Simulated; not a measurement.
CrO2, settings compared

The input file (plane waves):

```yaml
crystal:
  lattice:
    - [4.50379583, 0.0, 0.0]
    - [0.0, 4.50379583, 0.0]
    - [0.0, 0.0, 2.96057774]
  atoms:
    - { symbol: Cr, position: [0.0, 0.0, 0.0], spin: -1.9 }
    - { symbol: Cr, position: [0.5, 0.5, 0.5], spin: -1.9 }
    - { symbol: O, position: [0.304, 0.304, 0.0] }
    - { symbol: O, position: [0.696, 0.696, 0.0] }
    - { symbol: O, position: [0.804, 0.196, 0.5] }
    - { symbol: O, position: [0.196, 0.804, 0.5] }
kpoints:
  mp_grid: { grid: [4, 4, 6], shift: [0, 0, 0] }
magnetization:
  spin_polarized: true
scf:
  occupations: { method: fermi_dirac, width: 0.0101 }
hamiltonian:
  pseudopotentials: { kind: paw }
  xc: r2scan
basis:
  ecutwfc: 500
output:
  forces: true
  stress: true
  eigenvalues: true
```

The command:

```bash
dft run input.yaml --threads 1 --pin off --max-ram 2560MiB --backend cpu --events-out ev --progress --plain --runs-dir out
```

Origin of the cell: a known structure type with other elements, at an estimated volume, so it need not be a known compound.

Output of this run (shortened):

```
Pseudopotentials: kind: paw
Pseudopotential: Cr, paw, valence charge 14, recommended cutoff 500 eV (meta_gga), Cr.paw
Pseudopotential: O, paw, valence charge 6, recommended cutoff 500 eV (meta_gga), O.paw
Functional definition: r2SCAN
  exchange = r2scan_x(k0 = k0, k1 = k1, a1 = a1)
  correlation = r2scan_c
Crystal: 6 atoms, lattice volume = 60.053 Å³
Basis set: ecut = 500 eV, 1551 PW (Γ), exchange–correlation on 144×144×96 points (64 copies of the dense FFT grid, shifted against one another)
Bands: 34, of which v1, the nominal top of the filled ones, is band 26 counted from 1 (25 counted from 0)
Symmetry: 16 space group operations
Space group: P42/mnm (ITA 136), of the structure as read, at distance tolerance 3.9e-5 Å
[… 9 lines left out …]
Initial density: superposition of atomic densities (chi_scale 0.1, normalization cell, long waves kept (reshape's long-wave potential 0.00 eV rms))
Starting moments: Σ|m| = 3.8 μB on 2 of 6 sites
Functional: x = r2scan, c = r2scan; τ floored in thin density (d = 2e-4 eV/Å³)
SCF iter   1: F=—  HF=-9041.138311 eV  Δρ=6.38e-2  dr2=3.30e0  dr2_τ=1.46e-1  dr2_m=7.18e-1  M=-4.000 μB ∫|m|=4.280 μB
SCF iter   2: F=—  HF=-9041.767248 eV  Δρ=2.79e-2  dr2=1.19e0  dr2_τ=1.37e-2  dr2_m=3.17e-2  M=-4.000 μB ∫|m|=4.463 μB  defer=112  κ⁻¹=1.0e0(r=1)
SCF iter   3: F=—  HF=-9042.046866 eV  Δρ=1.54e-2  dr2=2.61e-1  dr2_τ=7.46e-3  dr2_m=5.49e-3  M=-4.000 μB ∫|m|=4.700 μB  defer=112  κ⁻¹=9.2e-2(r=2)
SCF iter   4: F=—  HF=-9042.269820 eV  Δρ=1.07e-2  dr2=6.11e-2  dr2_τ=3.68e-3  dr2_m=1.59e-2  M=-4.000 μB ∫|m|=5.104 μB  defer=112
SCF iter   5: F=—  HF=-9042.285916 eV  Δρ=8.52e-3  dr2=4.00e-2  dr2_τ=2.29e-3  dr2_m=7.67e-3  M=-4.000 μB ∫|m|=5.286 μB  defer=113
[… 9 lines left out …]
SCF iter  15: F=—  HF=-9042.305609 eV  Δρ=2.02e-5  dr2=4.57e-7  dr2_τ=1.20e-8  dr2_m=8.87e-9  M=-4.000 μB ∫|m|=5.340 μB  defer=111  κ⁻¹=2.1e-6(r=8)
SCF iter  16: F=—  HF=-9042.305610 eV  Δρ=5.58e-6  dr2=2.53e-8  dr2_τ=7.55e-10  dr2_m=8.14e-10  M=-4.000 μB ∫|m|=5.340 μB  defer=111  κ⁻¹=9.7e-7(r=8)
SCF iter  17: F=—  HF=-9042.305611 eV  Δρ=7.33e-6  dr2=5.84e-8  dr2_τ=1.13e-9  dr2_m=1.60e-9  M=-4.000 μB ∫|m|=5.340 μB  defer=111  κ⁻¹=1.2e-4(r=8)
SCF iter  18: F=—  HF=-9042.305611 eV  Δρ=2.46e-6  dr2=7.04e-9  dr2_τ=2.23e-10  dr2_m=3.97e-11  M=-4.000 μB ∫|m|=5.340 μB  defer=111  κ⁻¹=1.0e-5(r=8)
SCF iter  19: F=-9042.305611 eV  HF=-9042.305611 eV  Δρ=2.76e-6  dr2=8.74e-9  dr2_τ=9.79e-11  dr2_m=5.94e-10  M=-4.000 μB ∫|m|=5.340 μB
SCF 1 converged in 19 iterations: F = -9042.305611 eV  dr2 = 8.74e-9
this state was not tested for a lower state beside it, because the mixer in use, unlike msr1, does not test its closes by its own steps (another_mixer; see scf.mixing.algorithm and scf.lower_state_search)
SCF converged after 19 iterations
Magnetization: -4.0000 μB (24.0000 up, 28.0000 down)
Absolute magnetization: 5.3399 μB (∫|ρ↑−ρ↓|, with the PAW one-centre terms)
Spin contamination: 0.2717 ħ² per cell (⟨S²⟩ above its minimum at these occupations)
Per-site moments (μB) at R_I (Å): [(-1.923115, 0.798714), (-1.923115, 0.798714), (0.147933, 0.798714), (0.147933, 0.798714), (0.147933, 0.798714), (0.147933, 0.798714)]
Free energy (F): -9042.305611 eV
Harris-Foulkes:  -9042.305611 eV  (|F-HF|=2.83e-9)
Internal energy: -9042.304651 eV  (E = F + TS)
E sigma→0 (E₀):  -9042.305131 eV
Entropy (-TS):   -0.000960 eV (-0.160 meV/atom)
Fermi energy:    9.359009 eV
--- Per-component energies (eV) ---
  E_band       = -600.851235
  E_kinetic    = 1374.699532
  E_local      = -4529.255082  (includes V_loc(G=0)·N_el)
  E_nonlocal   = 342.678093
  E_hartree    = 1801.879064
  E_xc         = -564.698521
  E_vxc        = -816.173436  (∫ρ·V_xc dr)
  E_paw        = -3038.341889  (= ΣΔE_a)
  E_vpaw       = -628.223329  (= ΣTr[D̂ρ^β])
  E_aug_tail   = 0.004690  (compensation charges beyond the density's cutoff)
  E_vtau       = 51.657035  (kinetic-family band-sum trace: ∫τ·v_τ [+ j·A + Jᵃ·Aᵃ] dr)
  E_ewald      = -4428.598120
  E_core_change = -0.672418  (= ΣΔE_core)
[… 5 lines left out …]
  atom   2  Cr     0.000000     0.000000     0.000000
  atom   3  O      0.060923     0.060923     0.000000
  atom   4  O     -0.060923    -0.060923     0.000000
  atom   5  O      0.060923    -0.060923     0.000000
  atom   6  O     -0.060923     0.060923     0.000000
  max |Σ_I F_I| component: 6.94e-18 eV/Å
--- Stress (GPa, compression-positive) ---
      -12.993848       0.000000       0.000000
        0.000000     -12.993848       0.000000
        0.000000       0.000000     -14.477699
  P = ⅓ Tr σ = -13.4885 GPa (-134.885 kbar)
```

The same input was run again with these changes:

1. `accuracy` default → medium; `hamiltonian.dispersion` default → d3bjatm
2. `scf.mixing.algorithm` default → msr1; `scf.mixing.beta` default → 0.3; `scf.mixing.ndim` default → 4; `magnetization` { spin_polarized: true } → { spin_polarized: true } (starts: random); `hamiltonian.pseudopotentials` { kind: paw } → { kind: nc, accuracy: standard }; typed moments: Cr1 4, Cr2 4, O3 -0.5, O4 4, O5 1, O6 -0.5
3. `hamiltonian.hubbard` default → { sites: [{ species: Cr, l: d, u_eff: 4.0 }], double_counting: fll }

```json
{"run": "base", "end": "converged", "SCF iterations": "19", "P (GPa)": "-13.49", "max force component (eV/Å)": "0.061", "gap on mesh (eV)": "none", "moment (μB)": "4.00", "ΔE(σ→0) (meV/atom)": "0"}
{"run": "1", "end": "converged", "SCF iterations": "19", "P (GPa)": "-14.42", "max force component (eV/Å)": "0.061", "gap on mesh (eV)": "none", "moment (μB)": "4.00", "ΔE(σ→0) (meV/atom)": "–"}
{"run": "2", "end": "converged", "SCF iterations": "18", "P (GPa)": "-38.29", "max force component (eV/Å)": "0.331", "gap on mesh (eV)": "none", "moment (μB)": "4.00", "ΔE(σ→0) (meV/atom)": "–"}
{"run": "3", "end": "converged", "SCF iterations": "21", "P (GPa)": "-1.80", "max force component (eV/Å)": "0.088", "gap on mesh (eV)": "none", "moment (μB)": "4.00", "ΔE(σ→0) (meV/atom)": "–"}
```

Energies are compared only where functional, datasets, charge and starting cell are the same.

Caveats of the base run: one start, so the magnetic state may not be the lowest; the k mesh is coarse if the cell is a metal.

Run 2: the cutoff lies below the datasets' advice; the norm-conserving files were made for PBE, not for this functional.

Time of the base run: 13 s of wall time on 1 CPU thread(s) of a shared host, from the program's own first density.
